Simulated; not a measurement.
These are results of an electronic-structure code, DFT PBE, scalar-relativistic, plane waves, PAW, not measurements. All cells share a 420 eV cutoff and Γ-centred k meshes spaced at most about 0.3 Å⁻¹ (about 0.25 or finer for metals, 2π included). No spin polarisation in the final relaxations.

All energies are static (0 K, no zero-point motion).

Compare these two cells of HfZr₂Te₆, each relaxed at this level.

A.

```
Zr Hf Te
1.0
     3.97148    0.00000    0.00000
    -1.98574    3.43940    0.00000
     0.00000    0.00000   21.36062
Zr Hf Te
2 1 6
Direct
  0.00000 0.00000 0.83460
  0.00000 0.00000 0.16540
  0.00000 0.00000 0.50000
  0.33333 0.66667 0.91892
  0.33333 0.66667 0.24981
  0.33333 0.66667 0.58311
  0.66667 0.33333 0.08108
  0.66667 0.33333 0.41689
  0.66667 0.33333 0.75019
```

B.

```
Zr Hf Te
1.0
     3.44682    1.99002    7.10349
    -3.44682    1.99002    7.10349
     0.00000   -3.98004    7.10349
Zr Hf Te
2 1 6
Cartesian
  0.0000 0.0000 14.2074
  0.0000 0.0000 7.1030
  0.0000 0.0000 0.0000
  1.1635 1.9898 8.8904
  -2.3050 0.0127 8.8904
  1.1415 -2.0025 8.8904
  2.3050 -0.0127 12.4201
  -1.1635 -1.9898 12.4201
  -1.1415 2.0025 12.4201
```

**Question.** Which arrangement of the elements on these sites is preferred, and by what margin?

**Answer.** They are level within the accuracy (under 1 meV/atom apart). The two share one framework of sites and differ in which element sits where. A has Zr and Hf ordered on cadmium iodide sites, space group P-3m1 (No. 164), 32.4 Å³/atom and no gap on its mesh; B has Zr and Hf ordered on cadmium iodide sites, space group R-3 (No. 148), 32.5 Å³/atom and no gap. Counting Te atoms around Hf and Zr (those within 1.25 times the shortest such distance or 1.15 times the sum of covalent radii), A and B both have Hf 6, Zr 6. Both come from invented guesses.

For metals, differences of a few meV/atom aren't resolved. Weakly bound directions are ill-defined at this level, which has no dispersion term (P-3m1, R-3), and this can change margins and order among such cells. These runs have no spin–orbit coupling, which can matter for Hf and Te. Cells relaxed within their symmetry can be saddle points.

Of two of the runs behind this (PBE cell relaxation; inputs of 9 atoms), the shorter needed 5.5 min of wall time and the longer 7.7 min, on one thread of Intel Xeon Platinum 8259CL (Skylake/Cascade Lake). Launch command: `dft run input.yaml --threads 1 --pin off --max-ram 2560MiB --backend cpu --events-out ev --progress --plain --runs-dir out`. The hosts were shared, so the times are rough. The program was a development build.
